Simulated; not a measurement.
Input and command of a calculation (plane waves; scalar-relativistic PAW potentials unless the input names others):

```yaml
crystal:
  lattice:
    - [4.3129545208, 0.0, 0.0]
    - [0.0, 4.3129545208, 0.0]
    - [0.0, 0.0, 4.3129545208]
  atoms:
    - { symbol: Ba, position: [0.0, 0.0, 0.0] }
    - { symbol: Pb, position: [0.5, 0.5, 0.5] }
basis:
  ecutwfc: 420
kpoints:
  mp_grid: { grid: [12, 12, 12] }
hamiltonian:
  xc: pbe
scf:
  occupations: { method: gaussian, width: 0.1 }
  convergence: { dr2_threshold: 1.0e-11 }
output:
  forces: true
  eigenvalues: true
  stress: true
```

```bash
dft run input.yaml --threads 1 --pin off --max-ram 2560MiB --backend cpu --events-out ev --progress --plain --runs-dir out
```

Abridged log:
```
Pseudopotentials: kind: paw
Pseudopotential: Ba, paw, valence charge 10, recommended cutoff 420 eV (normal)
Pseudopotential: Pb, paw, valence charge 14, recommended cutoff 420 eV (normal)
Functional definition: PBE
Crystal: 2 atoms, lattice volume = 80.228 Å³
Basis set: ecut = 420 eV, 1551 PW (Γ), exchange–correlation on 60×60×60 points (8 copies of the dense FFT grid, shifted against one another)
Bands: 16, of which v1, the nominal top of the filled ones, is band 12 counted from 1 (11 counted from 0)
Symmetry: 48 space group operations
Space group: Pm-3m (ITA 221), of the structure as read, at distance tolerance 4.3e-5 Å
k-points: 84 of 1728
Initial density: superposition of atomic densities (neutral atoms: chi_scale 0, normalization atom), corrected by the library's trained network
Initial wavefunctions: pseudopotential atomic-orbital guess
Functional: x = pbe(κ = 0.804, μ = 0.21951497), c = pbe(β = 0.06672455)
SCF iter   1: F=—  HF=-17856.967413 eV  |F-HF|=—  |Δ(HF+E_count)|=         —  Δρ=6.51e-4  dr2=2.16e-4  ethr=1.77e-3  ⟨swp⟩=9.4  Hψ=8916  notcnv=0
SCF iter   2: F=—  HF=-17856.967772 eV  |F-HF|=—  |Δ(HF+E_count)|=   3.59e-4  Δρ=4.33e-4  dr2=1.61e-4  ethr=9.01e-7  ⟨swp⟩=2.5  Hψ=3152  notcnv=0
SCF iter   3: F=—  HF=-17856.967898 eV  |F-HF|=—  |Δ(HF+E_count)|=   1.26e-4  Δρ=1.72e-4  dr2=3.61e-5  ethr=6.71e-7  ⟨swp⟩=2.9  Hψ=2190  notcnv=0
SCF iter   4: F=—  HF=-17856.967918 eV  |F-HF|=—  |Δ(HF+E_count)|=   2.00e-5  Δρ=3.96e-5  dr2=2.67e-6  ethr=1.50e-7  ⟨swp⟩=2.1  Hψ=1567  notcnv=0
SCF iter   5: F=—  HF=-17856.967918 eV  |F-HF|=—  |Δ(HF+E_count)|=   2.43e-7  Δρ=1.59e-5  dr2=3.47e-7  ethr=1.11e-8  ⟨swp⟩=2.0  Hψ=1572  notcnv=0
SCF iter   6: F=—  HF=-17856.967918 eV  |F-HF|=—  |Δ(HF+E_count)|=   4.57e-8  Δρ=2.94e-6  dr2=1.54e-8  ethr=1.45e-9  ⟨swp⟩=2.5  Hψ=1904  notcnv=0
SCF iter   7: F=—  HF=-17856.967918 eV  |F-HF|=—  |Δ(HF+E_count)|=  9.82e-10  Δρ=7.70e-7  dr2=1.16e-9  ethr=6.43e-11  ⟨swp⟩=2.9  Hψ=2352  notcnv=0
SCF iter   8: F=—  HF=-17856.967918 eV  |F-HF|=—  |Δ(HF+E_count)|=  1.75e-10  Δρ=2.70e-7  dr2=1.08e-10  ethr=4.85e-12  ⟨swp⟩=2.1  Hψ=1615  notcnv=0
SCF iter   9: F=-17856.967918 eV  HF=-17856.967918 eV  |F-HF|=1.09e-11  |Δ(HF+E_count)|=  1.46e-11  Δρ=6.28e-8  dr2=6.97e-12  ethr=1.00e-12  ⟨swp⟩=5.3  Hψ=7194  notcnv=0
SCF 1 converged in 9 iterations: F = -17856.967918 eV  dr2 = 6.97e-12
SCF converged after 9 iterations
Free energy (F): -17856.967918 eV
Harris-Foulkes:  -17856.967918 eV  (|F-HF|=1.09e-11)
Internal energy: -17856.961778 eV  (E = F + TS)
E sigma→0 (E₀):  -17856.964848 eV
Entropy (-TS):   -0.006141 eV (-3.070 meV/atom)
Fermi energy:    8.618101 eV
--- Forces (eV/Å), atoms counted from 1 ---
  atom   1  Ba     0.00000000     0.00000000     0.00000000
  atom   2  Pb     0.00000000     0.00000000     0.00000000
--- Stress (GPa, compression-positive) ---
       -0.005180       0.000000       0.000000
        0.000000      -0.005180       0.000000
        0.000000       0.000000      -0.005180
  P = ⅓ Tr σ = -0.0052 GPa (-0.052 kbar)
```

Apart from outputs, empty bands and the relaxation, which only the reference makes, the input differs from a reference run on usual settings in scf.convergence.dr2_threshold: not typed → 1e-11. The reference, at the same geometry, ended its own course with pressure -0.01 GPa, largest force 0.000 eV/Å, no gap on the mesh. This run converged in 9 SCF iterations with an energy at zero smearing within 0.01 meV/atom of the reference's, pressure -0.01 GPa, largest force 0.000 eV/Å, no gap on the mesh.

The run took 7.5 s on 1 thread of Intel(R) Xeon(R) Platinum 8375C CPU @ 2.90GHz (Ice Lake), with other jobs on the host, peak memory 0.45 GiB.